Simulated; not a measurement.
**ThSi₂Rh₂: single point, PBE (computed with an electronic-structure code, plane waves, PAW)**

Run with:

```bash
dft run input.yaml --threads 8 --pin off --max-ram 12288MiB --backend cpu --events-out ev --progress --plain --runs-dir out
```

Input file:

```yaml
crystal:
  lattice:
    - [-1.9995863984, 1.9995863984, 5.2365406176]
    - [1.9995863984, -1.9995863984, 5.2365406176]
    - [1.9995863984, 1.9995863984, -5.2365406176]
  atoms:
    - { symbol: Th, position: [0.0, 0.0, 0.0] }
    - { symbol: Rh, position: [0.75, 0.25, 0.5] }
    - { symbol: Rh, position: [0.25, 0.75, 0.5] }
    - { symbol: Si, position: [0.374, 0.374, 0.0] }
    - { symbol: Si, position: [0.626, 0.626, 0.0] }
basis:
  ecutwfc: 420
  ecutrho_ratio: 4
kpoints:
  mp_grid: { grid: [8, 8, 8] }
hamiltonian:
  xc: pbe
scf:
  occupations: { method: gaussian, width: 0.05 }
output:
  forces: true
  stress: true
  eigenvalues: true
```

What does this run give?

gap on the mesh zero (metallic on this mesh); pressure 7.0 GPa; diagonal stress 9.8, 9.8, 1.4 GPa.

Output (shortened):

```
Engine: dft, aarch64-unknown-linux-gnu
Crystal: 5 atoms, lattice volume = 83.750 Å³
Basis set: ecut = 420 eV, 1637 PW (Γ), FFT grids on a1+a3, a2+a3, a3, exchange–correlation on 54×54×80 points (8 copies of the dense FFT grid, shifted against one another)
Bands: 33, of which v1, the nominal top of the filled ones, is band 27 counted from 1 (26 counted from 0)
Symmetry: 16 space group operations
Space group: I4/mmm (ITA 139), of the structure as read, at distance tolerance 4.4e-5 Å
k-points: 59 of 512
Initial wavefunctions: pseudopotential atomic-orbital guess
Functional: x = pbe(κ = 0.804, μ = 0.2195149727645171), c = pbe(β = 0.06672455060314922)
[…]
SCF iter   5: F=—  HF=-27316.347256 eV  |F-HF|=—  |Δ(HF+E_count)|=   3.34e-5  Δρ=5.52e-5  dr2=3.68e-6  ethr=8.57e-8  ⟨swp⟩=2.0  Hψ=2737  notcnv=0  defer=3
SCF iter   6: F=-27316.347255 eV  HF=-27316.347255 eV  |F-HF|=5.41e-8  |Δ(HF+E_count)|=   2.64e-7  Δρ=9.75e-6  dr2=8.87e-8  ethr=1.85e-10  ⟨swp⟩=8.3  Hψ=9485  notcnv=0
SCF 1 converged in 6 iterations: F = -27316.347255 eV  dr2 = 8.87e-8
  greatest PAW one-centre occupation: 1.000 electrons in one spin orbital (limit 2), on the Rh atom at site 2 (counted from 0), in its partial waves of l = 0
SCF converged after 6 iterations
Free energy (F): -27316.347255 eV
Harris-Foulkes:  -27316.347255 eV  (|F-HF|=5.41e-8)
Internal energy: -27316.343971 eV  (E = F + TS)
E sigma→0 (E₀):  -27316.345613 eV
Entropy (-TS):   -0.003285 eV (-0.657 meV/atom)
Fermi energy:    17.075853 eV
--- Forces (eV/Å), atoms counted from 1 ---
  atom   1  Th    -0.00000000     0.00000000    -0.00000000
  atom   2  Rh     0.00000000    -0.00000000     0.00000000
  atom   3  Rh     0.00000000     0.00000000     0.00000000
  atom   4  Si    -0.00000000     0.00000000     0.72525750
  atom   5  Si    -0.00000000     0.00000000    -0.72525750
--- Stress (GPa, compression-positive) ---
        9.783747      -0.000000      -0.000000
       -0.000000       9.783747      -0.000000
        0.000000      -0.000000       1.426695
  P = ⅓ Tr σ = 6.9981 GPa (69.981 kbar)
```

Time: 1.1 s on 8 threads of Arm Neoverse V2, on a shared host, peak memory 0.55 GiB.

Caveats: spin–orbit coupling is left out; the cell was built from a structure type's sites at the measured volume; the run has a pressure over 8 GPa or diagonal stresses over 5 GPa apart.
